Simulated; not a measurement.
**5 guesses for Ga3P and where they end**

These are results of DFT PBE, scalar-relativistic, plane waves, PAW, not measurements. All cells share a 420 eV cutoff and Γ-centred k meshes spaced about 0.3 Å⁻¹ or finer (0.25 for metals, 2π included). No spin polarisation in the final relaxations.

Each guess was relaxed in cell and atoms at zero pressure, within the symmetry of its start. All energies are static (0 K, no zero-point motion). Coordination counts Ga atoms around P (those within 1.25 times the shortest such distance or 1.15 times the sum of covalent radii, 1.27 where that leaves under three).

| guess | made from | start group | V start (Å³/atom) | end group | V end (Å³/atom) | coordination at the end | gap on mesh (eV) | E over the lowest end (meV/atom) |
| --- | --- | --- | --- | --- | --- | --- | --- | --- |
| 1 | a cell proposed by chemical analogy | Pnma | 18.0 | Pnma | 19.2 | P 5 | 0 | 87 |
| 2 | a cell proposed by chemical analogy | P3m1 | 18.0 | P3m1 | 20.8 | P 4 | 0 | 40 |
| 3 | a cell proposed by chemical analogy | P-4m2 | 21.1 | P-4m2 | 22.5 | P 4 | 0 | 0 |
| 4 | random cell | P-1 | 18.3 | Fmmm | 18.1 | P 8 | 0 | 169 |
| 5 | random cell | P6_3/mmc | 19.5 | ? | ? | ? | ? | ? |

Guess 5 as it starts:

```cif
data_structure
_symmetry_space_group_name_H-M 'P6_3/mmc'
_symmetry_Int_Tables_number 194
_cell_length_a 4.5050
_cell_length_b 4.5050
_cell_length_c 8.8853
_cell_angle_alpha 90.000
_cell_angle_beta 90.000
_cell_angle_gamma 120.000
_cell_volume 156.17
loop_
_atom_site_label
_atom_site_type_symbol
_atom_site_symmetry_multiplicity
_atom_site_Wyckoff_symbol
_atom_site_fract_x
_atom_site_fract_y
_atom_site_fract_z
_atom_site_occupancy
Ga1 Ga 2 b 0.00000 0.00000 0.25000 1
Ga2 Ga 4 f 0.33333 0.66667 0.90579 1
P1 P 2 a 0.00000 0.00000 0.00000 1
```

Task: Predict the end of this guess and its energy over the lowest end.

Result: It ends in space group P6_3/mmc (No. 194), with a = 3.665 Å, c = 13.626 Å, 19.8 Å³/atom and no gap. It lies 118 meV/atom over the lowest end, above guess 1 and below guess 4. Counting Ga atoms around P, this end has P 6 and the lowest (guess 3) has P 4.

```cif
data_structure
_symmetry_space_group_name_H-M 'P6_3/mmc'
_symmetry_Int_Tables_number 194
_cell_length_a 3.6655
_cell_length_b 3.6655
_cell_length_c 13.6258
_cell_angle_alpha 90.000
_cell_angle_beta 90.000
_cell_angle_gamma 120.000
_cell_volume 158.54
loop_
_atom_site_label
_atom_site_type_symbol
_atom_site_symmetry_multiplicity
_atom_site_Wyckoff_symbol
_atom_site_fract_x
_atom_site_fract_y
_atom_site_fract_z
_atom_site_occupancy
Ga1 Ga 2 b 0.00000 0.00000 0.25000 1
Ga2 Ga 4 f 0.33333 0.66667 0.89595 1
P1 P 2 a 0.00000 0.00000 0.00000 1
```

The zero of energy is the elements' standard structures at the same level; no fitted shifts are applied. The references include black phosphorus.

Task: Is the lowest end bound against the elements?

Result: Yes: its formation energy is −0.11 eV/atom. It lies below the elements, which doesn't yet make it stable against other compounds or structures.

The reference form of P is held partly by dispersion forces, which this level lacks. With atoms moved at random, P3m1 (by 23 meV/atom) fell into a lower structure; P-4m2 came back. Without a clear test, and held by symmetry: Pnma, P6_3/mmc and Fmmm. A lower structure may well exist outside this small set. Some candidate types were left out of the draw beforehand, so a known form may be missing.

Energy rises with the number of Ga atoms around P across all five ends, from fourfold at the bottom to eightfold at 169 meV/atom. This fits phosphorus's preference for four directed sp³ bonds, as in zinc-blende GaP; higher coordination spreads the same valence electrons over more and individually weaker bonds. Coordination can't be the whole cause, though, since the two fourfold ends still differ by 40 meV/atom. The arrangement of the remaining Ga probably matters too.

The absence of a gap is plausible for so Ga-rich a composition: phosphorus can fill its octet and still leave many Ga valence electrons in Ga–Ga bonding states, which here probably form broad, overlapping bands.

The negative formation energy shows only that mixing is favourable relative to the elements. The more demanding test is separation into GaP and Ga metal, which probably wins, as GaP is the familiar compound of this system and retains strong heteropolar bonds without forcing the excess Ga into a shared lattice.

Time and hardware: 10 of the runs behind this (inputs of 4 to 16 atoms; 1 unconverged or failed) lasted 22 s to 13 min of wall time each (median 66 s), on one thread of Intel Xeon 6975P-C (Granite Rapids). Launch command: `dft run input.yaml --threads 1 --pin off --max-ram 2560MiB --backend cpu --events-out ev --progress --plain --runs-dir out`. The hosts were shared, and the program was a development build.
